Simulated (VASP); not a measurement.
# Y (an interface model) in VASP: single point with PBE

Aim: the single point of Y (an interface model) with PBE.

Program: VASP 6.6.1. These are calculated values, not measurements. Logs are shortened: lines on timing, memory, paths and dates and some standing lists are left out, and cuts for length are marked.

### 1 The crystal as given

The cell holds a interface, 8 atoms: a = 3.645 Å, b = 3.645 Å, c = 22.759 Å, α = 90.00°, β = 90.00°, γ = 120.00°.

The cell was built by a generator and needn't be a form met in nature.

### 2 Single point, PBE

Input file INCAR:

```
PREC = Accurate
ENCUT = 520
EDIFF = 1E-6
ISMEAR = 1
SIGMA = 0.1
LREAL = False
LASPH = True
NELM = 60
ALGO = Normal
ISIF = 2
LWAVE = False
LCHARG = True
GGA = PE
LVHAR = True
NBANDS = 54
KPAR = 2
```

Input file KPOINTS:

```
regular mesh
0
Gamma
  15 15 4
```

Input file POSCAR:

```
Y
1.0
    3.6447193500      0.0000000000      0.0000000000
   -1.8223596800      3.1564196000      0.0000000000
    0.0000000000      0.0000000000     22.7592475200
Y
8
Direct
    0.0000000000      0.0000000000      0.0000000000
    0.3333330000      0.6666670000      0.1250000000
    0.0000000000      0.0000000000      0.2500000000
    0.3333330000      0.6666670000      0.3750000000
    0.6666670000      0.3333330000      0.5000000000
    0.3333330000      0.6666670000      0.6250000000
    0.6666670000      0.3333330000      0.7500000000
    0.3333330000      0.6666670000      0.8750000000
```

Potentials or basis: VASP PAW PBE potentials, release 64 (Y_sv).

The run is started by

```
cat potpaw_PBE.64/Y_sv/POTCAR > POTCAR
mpirun -np 2 vasp_std > vasp.out
```

OUTCAR:

```text
PREC = Accurate
   ENCUT = 520
   EDIFF = 1E-6
   ISMEAR = 1
   LREAL = False
   LASPH = True
   NELM = 60
   ISIF = 2
   GGA = PE

 ion  position               nearest neighbor table
   1  0.000  0.000  0.000-   2 3.54   8 3.54   2 3.54   8 3.54   2 3.54   8 3.54
   2  0.333  0.667  0.125-   1 3.54   3 3.54   1 3.54   3 3.54   1 3.54   3 3.54
   3  0.000  0.000  0.250-   2 3.54   4 3.54   2 3.54   4 3.54   2 3.54   4 3.54
   4  0.333  0.667  0.375-   5 3.54   3 3.54   5 3.54   3 3.54   3 3.54   5 3.54
   5  0.667  0.333  0.500-   4 3.54   6 3.54   4 3.54   6 3.54   4 3.54   6 3.54
   6  0.333  0.667  0.625-   5 3.54   7 3.54   5 3.54   7 3.54   5 3.54   7 3.54
   7  0.667  0.333  0.750-   6 3.54   8 3.54   6 3.54   8 3.54   6 3.54   8 3.54
   8  0.333  0.667  0.875-   7 3.54   1 3.54   7 3.54   1 3.54   1 3.54   7 3.54

  LATTYP: Found a hexagonal cell.
 ALAT       =     3.6447193500
 C/A-ratio  =     6.2444444508

  Lattice vectors:

 A1 = (   3.6447193500,   0.0000000000,   0.0000000000)
 A2 = (  -1.8223596800,   3.1564196000,   0.0000000000)
 A3 = (   0.0000000000,   0.0000000000,  22.7592475200)

Analysis of symmetry for initial positions (statically):
=====================================================================
 Subroutine PRICEL returns:
 Original cell was already a primitive cell.

 Routine SETGRP: Setting up the symmetry group for a
 hexagonal supercell.

 Subroutine GETGRP returns: Found 24 space group operations
 (whereof  6 operations were pure point group operations)
 out of a pool of 24 trial point group operations.

The static configuration has the point symmetry C_3v.
 The point group associated with its full space group is D_6h.

Analysis of symmetry for dynamics (positions and initial velocities):
=====================================================================
 Subroutine PRICEL returns:
 Original cell was already a primitive cell.

 Routine SETGRP: Setting up the symmetry group for a
 hexagonal supercell.

 Subroutine GETGRP returns: Found 24 space group operations
 (whereof  6 operations were pure point group operations)
 out of a pool of 24 trial point group operations.

The dynamic configuration has the point symmetry C_3v.
 The point group associated with its full space group is D_6h.

 Subroutine INISYM returns: Found 24 space group operations
 (whereof  6 operations are pure point group operations),
 and found     1 'primitive' translations

----------------------------------------------------------------------------------------

                                     Primitive cell

  volume of cell :     261.8284

  direct lattice vectors                    reciprocal lattice vectors
     3.644719350  0.000000000  0.000000000     0.274369548  0.158407330  0.000000000
    -1.822359680  3.156419600  0.000000000     0.000000000  0.316814659  0.000000000
     0.000000000  0.000000000 22.759247520     0.000000000  0.000000000  0.043938184

  length of vectors
     3.644719350  3.644719399 22.759247520     0.316814663  0.316814659  0.043938184

  position of ions in fractional coordinates (direct lattice)
     0.000000000  0.000000000  0.000000000
     0.333333000  0.666667000  0.125000000
     0.000000000  0.000000000  0.250000000
     0.333333000  0.666667000  0.375000000
     0.666667000  0.333333000  0.500000000
     0.333333000  0.666667000  0.625000000
     0.666667000  0.333333000  0.750000000
     0.333333000  0.666667000  0.875000000

  ion indices of the primitive-cell ions
   primitive index   ion index
                 1           1
                 2           2
                 3           3
                 4           4
                 5           5
                 6           6
                 7           7
                 8           8

----------------------------------------------------------------------------------------

 KPOINTS: regular mesh

Automatic generation of k-mesh.
 Grid dimensions read from file:
 generate k-points for:   15   15    4

 Generating k-lattice:

  Cartesian coordinates                     Fractional coordinates (reciprocal lattice)
     0.018291303  0.010560489  0.000000000     0.066666667  0.000000000  0.000000000
     0.000000000  0.021120977  0.000000000     0.000000000  0.066666667  0.000000000
     0.000000000  0.000000000  0.010984546     0.000000000  0.000000000  0.250000000

  Length of vectors
     0.021120978  0.021120977  0.010984546

  Shift w.r.t. Gamma in fractional coordinates (k-lattice)
     0.000000000  0.000000000  0.000000000

 Subroutine IBZKPT returns following result:
 ===========================================

 Found     81 irreducible k-points:

 Following reciprocal coordinates:
            Coordinates               Weight
  0.000000  0.000000  0.000000      1.000000
  0.066667  0.000000  0.000000      6.000000
  0.133333  0.000000  0.000000      6.000000
  0.200000  0.000000  0.000000      6.000000
  0.266667  0.000000  0.000000      6.000000
  0.333333  0.000000  0.000000      6.000000
[... 16 lines left out ...]
  0.333333  0.200000  0.000000     12.000000
  0.400000  0.200000  0.000000      6.000000
 [... further k-points ...]
   k-points           NKPTS =     81   k-points in BZ     NKDIM =     81   number of bands    NBANDS=     54
   number of dos      NEDOS =    301   number of ions     NIONS =      8
   total plane-waves  NPLWV = 141120
   dimension x,y,z NGX =    28 NGY =   28 NGZ =  180
   dimension x,y,z NGXF=    56 NGYF=   56 NGZF=  360
   ions per type =               8
   NGX,Y,Z   is equivalent  to a cutoff of  12.77, 12.77, 13.15 a.u.
   NGXF,Y,Z  is equivalent  to a cutoff of  25.54, 25.54, 26.30 a.u.
 SYSTEM =  unknown system
   PREC   = accura    normal or accurate (medium, high low for compatibility)
   ISTART =      0    job   : 0-new  1-cont  2-samecut
   ICHARG =      2    charge: 1-file 2-atom 10-const
   ISPIN  =      1    spin polarized calculation?
   LNONCOLLINEAR =      F non collinear calculations
   LSORBIT =      F    spin-orbit coupling
   LASPH  =      T    aspherical Exc in radial PAW
   ENCUT  =  520.0 eV  38.22 Ry    6.18 a.u.   6.78  6.78 42.32*2*pi/ulx,y,z
   NELM   =     60;   NELMIN=  2; NELMDL= -5     # of ELM steps
   EDIFF  = 0.1E-05   stopping-criterion for ELM
   LREAL  =      F    real-space projection
   EDIFFG = 0.1E-04   stopping-criterion for IOM
   NSW    =      0    number of steps for IOM
   IBRION =     -1    ionic relax: 0-MD 1-quasi-New 2-CG
   NFREE  =      0    steps in history (QN), initial steepest desc. (CG)
   ISIF   =      2    stress and relaxation
   ISYM   =      2    0-nonsym 1-usesym 2-fastsym
   POTIM  = 0.5000    time-step for ionic-motion
   TEBEG  =    0.0;   TEEND  =   0.0 temperature during run
   PSTRESS=    0.0 pullay stress
   NELECT =      88.0000    total number of electrons
   NUPDOWN=      -1.0000    fix difference up-down
   EMIN   =  10.00;   EMAX   =-10.00  energy-range for DOS
   EFERMI =   0.00;   METHOD = LEGACY
   ISMEAR =     1;   SIGMA  =   0.10  broadening in eV -4-tet -1-fermi 0-gaus
   EFERMI_NEDOS =   21; number of points for ismear=-14 and -15
   IALGO  =     38    algorithm
   IMIX   =      4    mixing-type and parameters
     AMIX     =   0.40;   BMIX     =  1.00
     AMIX_MAG =   1.60;   BMIX_MAG =  1.00
  volume/ion in A,a.u.               =      32.73       220.86
  Fermi-wavevector in a.u.,A,eV,Ry     =   1.138230  2.150943 17.627276  1.295568
  Thomas-Fermi vector in A             =   2.274935
   LORBIT       =      0    0 simple, 1 ext, 2 COOP (PROOUT), +10 PAW based schemes
   GGA     = PE    functional components
   LHFCALC =     F    Hartree Fock is set to
   AEXX    =    0.0000 exact exchange contribution
   IVDW    =     0    specifies the selected vdW correction
   LEPSILON=     F    determine dielectric tensor
   LRPA    =     F    only Hartree local field effects (RPA)
 non-spin polarized calculation
 Methfessel and Paxton  Order N= 1 SIGMA  =   0.10
  energy-cutoff  :      520.00
  volume of cell :      261.83
 maximum number of plane-waves:      7092
 NGX is ok and might be reduce to    28
   NGX = 13   NGY = 13   NGZ = 85

 number of electron      88.0000006 magnetization

 Free energy of the ion-electron system (eV)
  ---------------------------------------------------
  ext. energy  EPLUGINS =         0.00000000
  ---------------------------------------------------
  free energy    TOTEN  =       -51.42704872 eV

  energy without entropy =      -51.42679080  energy(sigma->0) =      -51.42696274

 E-fermi :   3.0362     XC(G=0):  -9.4391

 val. band max:        3.0335435198   @ k =   0.1333   0.1333   0.0000
 cond. band min:       3.0362845051   @ k =   0.2667   0.2667   0.5000
 fundamental gap:      0.0027409854
 Fermi energy:         3.0362478101

 k-point     1 :       0.0000    0.0000    0.0000
  band No.  band energies     occupation
      1     -39.6547      2.00000
      2     -39.6481      2.00000
      3     -39.6375      2.00000
      4     -39.6179      2.00000
      5     -39.6132      2.00000
      6     -39.5940      2.00000
[... 46 lines left out ...]
     53       4.7375     -0.00000
     54       4.7477     -0.00000

 k-point     2 :       0.0667    0.0000    0.0000
  band No.  band energies     occupation
      1     -39.6525      2.00000
      2     -39.6461      2.00000
      3     -39.6355      2.00000
      4     -39.6164      2.00000
      5     -39.6117      2.00000
      6     -39.5930      2.00000
[... 46 lines left out ...]
     53       4.7737     -0.00000
     54       4.8257     -0.00000

 k-point     3 :       0.1333    0.0000    0.0000
  band No.  band energies     occupation
      1     -39.6462      2.00000
      2     -39.6403      2.00000
      3     -39.6298      2.00000
      4     -39.6121      2.00000
      5     -39.6075      2.00000
      6     -39.5903      2.00000
[... 46 lines left out ...]
     53       4.8333     -0.00000
     54       4.8574     -0.00000
[... 1084 lines left out ...]
 k-point    23 :       0.3333    0.2000    0.0000
  band No.  band energies     occupation
      1     -39.5932      2.00000
      2     -39.5926      2.00000
      3     -39.5842      2.00000
      4     -39.5815      2.00000
      5     -39.5792      2.00000
      6     -39.5768      2.00000
[... 46 lines left out ...]
     53       4.0085     -0.00000
     54       4.0201     -0.00000

 k-point    24 :       0.4000    0.2000    0.0000
  band No.  band energies     occupation
      1     -39.5901      2.00000
      2     -39.5898      2.00000
      3     -39.5819      2.00000
      4     -39.5803      2.00000
      5     -39.5786      2.00000
      6     -39.5772      2.00000
[... 46 lines left out ...]
     53       3.9782     -0.00000
     54       4.0309     -0.00000

 [... further k-points ...]
[... 5 lines left out ...]
  --------------------------------------------------------------------------------------
  -------------------------------------------------------------------------------------
  Total       -0.7892569     -0.7892569      0.3537552      0.0000000     -0.0000000      0.0000000
  in kB       -4.8296120     -4.8296121      2.1646950      0.0000000     -0.0000000      0.0000000
  external PRESSURE =      -2.4981764 kB  Pullay stress =       0.0000000 kB

 VOLUME and BASIS-vectors are now :
 -----------------------------------------------------------------------------
  energy-cutoff  :      520.00
  volume of cell :      261.83
      direct lattice vectors                 reciprocal lattice vectors
     3.644719350  0.000000000  0.000000000     0.274369548  0.158407330  0.000000000
    -1.822359680  3.156419600  0.000000000     0.000000000  0.316814659  0.000000000
     0.000000000  0.000000000 22.759247520     0.000000000  0.000000000  0.043938184

 POSITION                                       TOTAL-FORCE (eV/Angst)
 -----------------------------------------------------------------------------------
      0.00000      0.00000      0.00000         0.000000      0.000000      0.043680
     -0.00000      2.10428      2.84491         0.000000     -0.000000      0.000000
      0.00000      0.00000      5.68981         0.000000     -0.000000     -0.043680
     -0.00000      2.10428      8.53472         0.000000     -0.000000      0.000000
      1.82236      1.05214     11.37962        -0.000000      0.000000      0.043680
     -0.00000      2.10428     14.22453        -0.000000      0.000000      0.000000
      1.82236      1.05214     17.06944        -0.000000      0.000000     -0.043680
     -0.00000      2.10428     19.91434         0.000000     -0.000000      0.000000
 -----------------------------------------------------------------------------------
    total drift:                                0.002658     -0.001535      0.000000

  FREE ENERGIE OF THE ION-ELECTRON SYSTEM (eV)
  ---------------------------------------------------
  free  energy   TOTEN  =       -51.4270487157 eV

  energy  without entropy=      -51.4267907963  energy(sigma->0) =      -51.42696274
```

Run time: 9.3 min. Hardware: 2 MPI ranks of Intel Xeon 6975P-C (Granite Rapids), shared host; peak memory 0.89 GiB.

What came out:

```yaml
Free_energy: -51.4270 eV
Pressure: -0.2 GPa
Largest_force: 0.044 eV/Å
Band_gap_on_the_k_mesh: none (metal or under the smearing width)
```

Forces on the atoms (eV/Å):
```
Y    0.000  0.000  0.044
Y    0.000  0.000  0.000
Y    0.000  0.000 -0.044
Y    0.000  0.000  0.000
Y    0.000  0.000  0.044
Y    0.000  0.000  0.000
Y    0.000  0.000 -0.044
Y    0.000  0.000  0.000
```
